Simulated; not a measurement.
An input:

```yaml
crystal:
  lattice:
    - [2.7137598632, 0.0, 0.0]
    - [0.0, 2.7137598632, 0.0]
    - [0.0, 0.0, 2.7137598632]
  atoms:
    - { symbol: Ge, position: [0.0, 0.0, 0.0] }
hamiltonian:
  xc: pbe
  pseudopotentials:
    kind: paw
    paw:
      Ge: "pseudopotentials/Ge.paw"
basis:
  ecutwfc: 420
  fft_grid_basis: typed
kpoints:
  mp_grid: { grid: [19, 19, 19], shift: [0, 0, 0] }
magnetization:
  spin_polarized: false
scf:
  occupations: { method: fermi_dirac, width: 0.1 }
```

Output

```
Engine: dft, x86_64-unknown-linux-gnu
Pseudopotentials: kind: paw
Pseudopotential: Ge, paw, valence charge 14, recommended cutoff 420 eV (normal) 
Functional definition: PBE
  parameter kappa = 0.804
  parameter beta = 0.06672455060314922
  exchange = pbe_x(kappa = kappa, mu = beta*pi^2/3)
  correlation = pbe_c(beta = beta)
Crystal: 1 atoms, lattice volume = 19.985 Å³
Basis set: ecut = 420 eV, 389 PW (Γ)
Bands: 11, of which v1, the nominal top of the filled ones, is band 7 counted from 1 (6 counted from 0)
Symmetry: 48 space group operations
Space group: Pm-3m (ITA 221), of the structure as read, at distance tolerance 2.7e-5 Å
k-points: 220 of 6859
Non-local potential: Ge, projectors of the file, l = 0: 2, l = 1: 2, l = 2: 3, l = 3: 1
PAW form: soft (Blöchl's): semilocal exchange-correlation on the pseudo side does not see the compensation charge
PAW one-centre angular grid: Ge, 590 points (default); XC on 64 Gauss nodes
Initial density: superposition of atomic densities (neutral atoms: chi_scale 0, normalization atom), corrected by the library's trained network
Initial wavefunctions: pseudopotential atomic-orbital guess
Functional: x = pbe(κ = 0.804, μ = 0.2195149727645171), c = pbe(β = 0.06672455060314922)
SCF iter   1: F=—  HF=-4294.746894 eV  |F-HF|=—  |Δ(HF+E_count)|=         —  Δρ=1.17e-3  dr2=1.85e-4  ethr=1.77e-3  ⟨swp⟩=5.1  Hψ=13948  notcnv=0
SCF iter   2: F=—  HF=-4294.746784 eV  |F-HF|=—  |Δ(HF+E_count)|=   1.10e-4  Δρ=8.59e-4  dr2=1.04e-4  ethr=1.32e-6  ⟨swp⟩=2.0  Hψ=5453  notcnv=0
SCF iter   3: F=—  HF=-4294.746845 eV  |F-HF|=—  |Δ(HF+E_count)|=   6.08e-5  Δρ=2.93e-4  dr2=1.24e-5  ethr=7.41e-7  ⟨swp⟩=2.4  Hψ=3772  notcnv=0
SCF iter   4: F=—  HF=-4294.746854 eV  |F-HF|=—  |Δ(HF+E_count)|=   9.67e-6  Δρ=8.35e-5  dr2=7.33e-7  ethr=8.83e-8  ⟨swp⟩=2.0  Hψ=2850  notcnv=0
iter 5 did not close the SCF: its close was put off for the readings that it lacked (scf_convergence_deferred on its scf_iter line)
SCF iter   5: F=-4294.746853 eV  HF=-4294.746853 eV  |F-HF|=1.67e-9  |Δ(HF+E_count)|=   8.08e-7  Δρ=3.12e-6  dr2=1.31e-9  ethr=5.24e-9  ⟨swp⟩=2.0  Hψ=3942  notcnv=0
SCF iter   6: F=-4294.746853 eV  HF=-4294.746853 eV  |F-HF|=2.71e-9  |Δ(HF+E_count)|=   2.05e-9  Δρ=2.98e-6  dr2=1.00e-9  ethr=9.38e-12  ⟨swp⟩=1.0  Hψ=6963  notcnv=0
SCF 1 converged in 6 iterations: F = -4294.746853 eV  dr2 = 1.00e-9
SCF converged after 6 iterations
Free energy (F): -4294.746853 eV
Harris-Foulkes:  -4294.746853 eV  (|F-HF|=2.71e-9)
Internal energy: -4294.730110 eV  (E = F + TS)
E sigma→0 (E₀):  -4294.738482 eV
Entropy (-TS):   -0.016744 eV (-16.744 meV/atom)
Fermi energy:    9.924933 eV
--- Per-component energies (eV) ---
  E_band       = -126.326139
  E_kinetic    = 110.373512
  E_local      = -2226.105893  (includes V_loc(G=0)·N_el)
  E_nonlocal   = 416.360608
  E_hartree    = 973.124855
  E_xc         = -75.407239
  E_vxc        = -64.336686  (∫ρ·V_xc dr)
  E_paw        = -2017.670990  (= ΣΔE_a)
  E_vpaw       = -308.869702  (= ΣTr[D̂ρ^β])
  E_aug_tail   = 0.000315  (compensation charges beyond the density's cutoff)
  E_ewald      = -1475.405278
  E_smearing   = -0.016744  (= −TS)
  E_closure    = -0.000000  (closes the sum)
  Σ components = -4294.746853   (vs F -4294.746853, Δ=0.00e0)
```

Launched by

```sh
dft run input.yaml --threads 1 --pin off --max-ram 3584MiB --backend cpu --events-out ev --progress --plain --runs-dir out
```

On 1 thread of Intel(R) Xeon(R) Platinum 8259CL CPU @ 2.50GHz (Skylake/Cascade Lake) (shared host) this took about 4.1 s of wall time and 3.7 s of CPU time.
